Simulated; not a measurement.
BaO in the antiNiAs structure

Computed with an electronic-structure code (plane waves, PAW, 420 eV cutoff): PBE, scalar-relativistic, no spin polarisation, Γ-centred 10×10×6 mesh, 0.05 eV Gaussian smearing; PAW files: the program's generated set soft_2.

```
Ba O
1.0
     3.81295    0.00000    0.00000
    -1.90647    3.30211    0.00000
     0.00000    0.00000    6.64172
Ba O
2 2
Direct
  0.33333 0.66667 0.25000
  0.66667 0.33333 0.75000
  0.00000 0.00000 0.00000
  0.00000 0.00000 0.50000
```

This is a trial structure: the heavier alkaline earths' oxides and chalcogenides take the rock-salt structure.

The geometry was relaxed with PBE and stays fixed; the gap of the first row includes a band path, the others are on their meshes. A negative pressure means that the level wants a smaller cell.

```csv
level,k-mesh,gap (eV),P (GPa),rough cost (core-min)
PBE,10×10×6,2.52,0.0,–
```

Question: And under PBEsol (10×10×6): gap, pressure?

Answer: Gap 2.43 eV, pressure -3.5 GPa; cost roughly 7 core-seconds.

Question: Give the gap and the pressure for HSE06 (6×6×4).

Answer: Gap 3.79 eV, pressure -1.6 GPa; cost of the order of 90 core-seconds.

Question: And under PBE with spin–orbit coupling (10×10×6): gap, pressure?

Answer: Gap 2.52 eV, pressure 0.0 GPa; cost of the order of 70 core-seconds.

Question: Give the gap and the pressure for LDA (10×10×6).

Answer: Gap 2.40 eV, pressure -5.9 GPa; cost of the order of 7 core-seconds.

Question: And under r²SCAN (10×10×6, 500 eV): gap, pressure?

Answer: Gap 2.88 eV, pressure -1.2 GPa; cost of the order of 20 core-seconds.

**Why the levels differ.**

To first order a pressure P at this geometry moves the equilibrium volume by ΔV/V ≈ P/B0, with B0 = 67 GPa from PBE's equation of state: r²SCAN −1.24/67.2 = −1.8 %, about 20.5 Å³/atom; PBEsol −3.46/67.2 = −5.2 %, about 19.8 Å³/atom; LDA −5.89/67.2 = −8.8 %, about 19.1 Å³/atom; HSE06 −1.64/67.2 = −2.4 %, about 20.4 Å³/atom (from 20.91). These are estimates, not relaxations, and those over 6 % overshoot where the cell shrinks, since it stiffens.

The pressures rise from LDA over PBEsol to PBE. The gradient terms favour an uneven density and so weaken the binding; PBEsol's are smaller than PBE's, and LDA has none.

Spin–orbit coupling leaves the gap on the mesh nearly as it is, so the states at the edges carry little orbital momentum on heavy atoms, or both edges shift alike.

HSE06 widens the gap from 2.52 to 3.79 eV (meshes differ): its quarter of short-range exact exchange removes part of the self-interaction that holds occupied states too high in PBE.

Semilocal functionals underestimate band gaps, commonly by a third or more.

The hybrid's mesh is coarser. The hybrid's pressure is less tightly converged. Pressures are a third of the stress tensor's trace; costs are rough, on shared cores (Arm Neoverse V1).
